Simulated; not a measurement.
All numbers below come from DFT PBE, scalar-relativistic, plane waves, PAW. Settings: cutoff 420 eV, Γ-centred meshes spaced at most about 0.3 Å⁻¹, and about 0.25 Å⁻¹ or finer for metals (2π included), Gaussian smearing. No spin polarisation.

These are static total energies at zero pressure.

Compare these two cells of Ti2AlN3, each relaxed at this level.

A.

```
Ti Al N
1.0
     3.19131    0.00000    0.00000
    -1.59566    2.76376    0.00000
     0.00000    0.00000    7.95495
Ti Al N
2 1 3
Cartesian
  0.0000 0.0000 0.0115
  1.5957 0.9213 2.6767
  0.0000 1.8425 5.2727
  0.0000 1.8425 7.2042
  1.5957 0.9213 4.7142
  0.0000 0.0000 1.9969
```

B.

```
Ti Al N
1.0
     2.96061    0.00000    0.00000
    -1.48030    2.56396    0.00000
     0.00000    0.00000    7.31306
Ti Al N
2 1 3
Direct
  0.33333 0.66667 0.66127
  0.66667 0.33333 0.33873
  0.00000 0.00000 0.00000
  0.00000 0.00000 0.50000
  0.33333 0.66667 0.15566
  0.66667 0.33333 0.84433
```

Task: Which form is favoured at zero pressure, and by what margin per atom?

Result: B is lower, by 190 meV/atom. A has Ti and Al ordered on zinc blende sites, space group P3m1 (No. 156), 11.7 Å³/atom and no gap on its mesh; B has Ti and Al ordered on rock salt sites, space group P-3m1 (No. 164), 9.3 Å³/atom and no gap. Counting N atoms around Al and Ti (those within 1.25 times the shortest such distance or 1.15 times the sum of covalent radii), A has Ti 4, Al 4 and B has Ti 6, Al 6. The denser one is the lower, and pressure would at first widen the difference. In A, around Ti on its first site lie 4 N at 1.99 Å; around Al lie 4 N at 1.93 Å; N on its first site is surrounded by 1 Al at 1.93 Å and 3 Ti at 1.99 Å; 3 more sites not described. In B, around Ti lie 6 N at 2.08–2.17 Å, 9 Ti at 2.91–2.96 Å and 3 Al at 3.01 Å; Al has 6 N at 2.05 Å, 6 Al at 2.96 Å and 6 Ti at 3.01 Å; around N on a site of symmetry -3m lie 6 Ti at 2.08 Å; 1 more site not described. Both come from invented guesses. Shaken at random and relaxed again, B came back.

Cells without such a test can be saddle points.
